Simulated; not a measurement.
Li2ICl, ordered on the rocksalt lattice (R-3m) with 4 atoms a cell at its r2SCAN geometry, run in a plane-wave code at 3 levels of theory. Values at 0 K without nuclear motion; no magnetic order is allowed, and the phase may be a hypothetical one.

The PBE+SOC input:
```yaml
crystal:
  lattice:
    - [1.9911310301, 1.1495800362, 6.4242248729]
    - [-1.9911310301, 1.1495800362, 6.4242248729]
    - [0.0, -2.2991600724, 6.4242248729]
  atoms:
    - { symbol: Cl, position: [1.0, 0.0, 0.0] }
    - { symbol: I, position: [0.5, 0.5, 0.5] }
    - { symbol: Li, position: [0.2602378186, 0.2602378186, 0.2602378186] }
    - { symbol: Li, position: [0.7397621814, 0.7397621814, 0.7397621814] }
kpoints:
  mp_grid: { grid: [8, 8, 8] }
  band_path:
    path:
      - [0.0, 0.0, 0.0]
      - [0.5, 0.5, 0.5]
      - [0.8119858984, 0.1880141016, 0.5]
      - [0.5, -0.1880141016, 0.1880141016]
      - [0.5, 0.0, 0.0]
      - [0.3440070508, -0.3440070508, 0.0]
      - [0.6559929492, 0.0, 0.3440070508]
      - [0.5, 0.0, 0.5]
    npoints: 1
hamiltonian:
  xc: pbe
scf:
  occupations: { method: fixed }
  n_extra_bands: 10
magnetization:
  noncollinear: true
  spin_orbit: true
output:
  forces: true
  stress: true
  eigenvalues: true
```

Main results, then, where recorded, the levels near the gap in eV from the Fermi energy (columns number the bands from 0), one row a point of the path (Γ, T, H₂, H₀, L, S₀, S₂, F):
```
Crystal: 4 atoms, lattice volume = 88.229 Å³
Symmetry: 12 space group operations + 12 with time reversal
Magnetic group: BNS 166.98 (UNI 1328)
```
```
Basis set: ecut = 420 eV, 1749 PW (Γ), FFT grids on a1−a3, a2−a3, a3
Bands: 40, of which v1, the nominal top of the filled ones, is band 30 counted from 1 (29 counted from 0)
k-points: 65 of 512
Free energy (F): -9010.666115 eV
Fermi energy:    4.564097 eV
--- Forces (eV/Å), atoms counted from 1 ---
  atom   1  Cl      0.00000      0.00000      0.00000
  atom   2  I       0.00000      0.00000      0.00000
  atom   3  Li      0.00000      0.00000      0.00325
  atom   4  Li      0.00000      0.00000    -0.00325
--- Stress (GPa, compression-positive) ---
        0.189750       0.000000       0.000000
        0.000000       0.189750       0.000000
        0.000000       0.000000       0.305980
  P = ⅓ Tr σ = 0.2285 GPa (2.285 kbar)
```
```tsv
band_20	band_21	band_22	band_23	band_24	band_25	band_26	band_27	band_28	band_29	band_30	band_31	band_32	band_33	band_34	band_35
-2.863	-2.863	-2.780	-2.780	-1.702	-1.702	-0.609	-0.609	0.000	0.000	3.033	3.033	4.623	4.623	6.100	6.100
-2.971	-2.971	-2.856	-2.856	-2.778	-2.778	-0.734	-0.734	-0.025	-0.025	3.926	3.926	5.074	5.074	7.058	7.058
-3.981	-3.981	-3.751	-3.751	-2.925	-2.925	-2.370	-2.370	-1.688	-1.688	4.675	4.675	5.286	5.286	6.074	6.074
-3.981	-3.981	-3.751	-3.751	-2.925	-2.925	-2.370	-2.370	-1.688	-1.688	4.675	4.675	5.286	5.286	6.074	6.074
-3.802	-3.802	-3.378	-3.378	-3.197	-3.197	-2.303	-2.303	-1.190	-1.190	4.596	4.596	5.208	5.208	5.829	5.829
-3.941	-3.941	-3.812	-3.812	-2.969	-2.969	-2.375	-2.375	-1.700	-1.700	4.699	4.699	5.656	5.656	5.722	5.722
-3.941	-3.941	-3.812	-3.812	-2.969	-2.969	-2.375	-2.375	-1.700	-1.700	4.699	4.699	5.656	5.656	5.722	5.722
-4.290	-4.290	-3.271	-3.271	-2.793	-2.793	-1.644	-1.644	-0.971	-0.971	3.833	3.833	4.314	4.314	5.184	5.184
```

The PBE+SOC gap is direct at Γ: 3.03 eV.

Question: In the first input these blocks are replaced (the band path and keys that only write files left aside):
```yaml
hamiltonian:
  xc: r2scan
scf:
  occupations: { method: fixed }
  n_extra_bands: 5
```
(magnetization left out)
What comes out?

Answer:
```
Basis set: ecut = 500 eV, 2255 PW (Γ), FFT grids on a1−a2, a2, −a2+a3
Bands: 20, of which v1, the nominal top of the filled ones, is band 15 counted from 1 (14 counted from 0)
k-points: 65 of 512
Free energy (F): -9028.448532 eV
Fermi energy:    3.928968 eV
--- Forces (eV/Å), atoms counted from 1 ---
  atom   1  Cl      0.00000      0.00000      0.00000
  atom   2  I       0.00000      0.00000      0.00000
  atom   3  Li      0.00000      0.00000      0.00002
  atom   4  Li      0.00000      0.00000    -0.00002
--- Stress (GPa, compression-positive) ---
       -0.000721       0.000000       0.000000
        0.000000      -0.000721       0.000000
        0.000000       0.000000      -0.001422
  P = ⅓ Tr σ = -0.0010 GPa (-0.010 kbar)
```
```tsv
band_10	band_11	band_12	band_13	band_14	band_15	band_16	band_17
-2.590	-2.590	-1.204	0.000	0.000	4.064	5.839	7.166
-2.586	-2.586	-2.527	-0.023	-0.023	4.953	6.301	8.183
-3.700	-3.478	-2.406	-2.155	-1.452	5.695	6.313	7.119
-3.700	-3.478	-2.406	-2.155	-1.452	5.695	6.313	7.119
-3.381	-3.117	-2.974	-1.928	-0.912	5.625	6.224	6.835
-3.685	-3.513	-2.476	-2.138	-1.464	5.720	6.686	6.773
-3.685	-3.513	-2.476	-2.138	-1.464	5.720	6.686	6.773
-3.975	-3.031	-2.457	-1.222	-0.773	4.837	5.373	6.069
```
r2SCAN gives a direct gap of 4.06 eV at Γ. The mean stress is close to zero (0.00 GPa).

PBE0. Against the first input these blocks differ (the band path and keys that only write files left aside):
```yaml
kpoints:
  mp_grid: { grid: [6, 6, 6] }
hamiltonian:
  xc: pbe0
scf:
  occupations: { method: fixed }
  n_extra_bands: 5
```
(magnetization left out)

```
Basis set: ecut = 420 eV, 1749 PW (Γ), FFT grids on a1−a3, a2−a3, a3
Bands: 20, of which v1, the nominal top of the filled ones, is band 15 counted from 1 (14 counted from 0)
k-points: 32 of 216
hybrid outer 1: dexx = +5.137e-3 eV, tail = 1.04e-5 eV
hybrid outer 2: dexx = +1.420e-7 eV, tail = 3.41e-9 eV, Δε = 3.06e-3 eV, ΔF = 1.13e-3 eV/Å
Free energy (F): -9012.778689 eV
Fermi energy:    3.185263 eV
--- Forces (eV/Å), atoms counted from 1 ---
  atom   1  Cl      0.00000      0.00000      0.00000
  atom   2  I       0.00000      0.00000      0.00000
  atom   3  Li      0.00000      0.00000    -0.00668
  atom   4  Li      0.00000      0.00000      0.00668
--- Stress (GPa, compression-positive) ---
       -0.310007       0.000000       0.000000
        0.000000      -0.310007       0.000000
        0.000000       0.000000      -0.209774
  P = ⅓ Tr σ = -0.2766 GPa (-2.766 kbar)
```
```tsv
band_10	band_11	band_12	band_13	band_14	band_15	band_16	band_17
-2.821	-2.821	-1.308	0.000	0.000	5.074	6.713	8.299
-2.819	-2.819	-2.713	-0.024	-0.024	6.024	7.183	9.320
-4.033	-3.805	-2.610	-2.356	-1.528	6.762	7.407	8.250
-4.033	-3.805	-2.610	-2.356	-1.528	6.762	7.407	8.250
-3.673	-3.441	-3.238	-2.042	-0.978	6.657	7.358	7.935
-4.008	-3.852	-2.687	-2.336	-1.541	6.787	7.805	7.871
-4.008	-3.852	-2.687	-2.336	-1.541	6.787	7.805	7.871
-4.342	-3.300	-2.690	-1.289	-0.827	5.879	6.376	7.195
```

With PBE0 the gap is 5.07 eV and direct, at Γ. The mean stress, -0.3 GPa, is small, and the program warns that its thresholds are loose for a hybrid's stress.

Small level splittings and stresses of the hybrids carry the error of their coarser meshes.

Totals of different functionals, or with and without spin-orbit coupling, can't be compared.

Only the levels marked +SOC include spin-orbit coupling.

Run times: 6 timed runs behind this (inputs of 4 atoms) took 15 s to 11 min of wall time each (median 54 s), on 2 threads (processor not recorded). Among them: PBE band structure, 15 s; r2SCAN single point, 24 s; PBE relaxation, 63 s; r2SCAN relaxation, 74 s; PBE0 single point, 11 min. Launch command: `dft run input.yaml --threads 2 --pin off --max-ram 2211MiB --backend cpu --events-out ev --progress --plain --runs-dir out`. This isn't a like-for-like benchmark. The program was a development build.
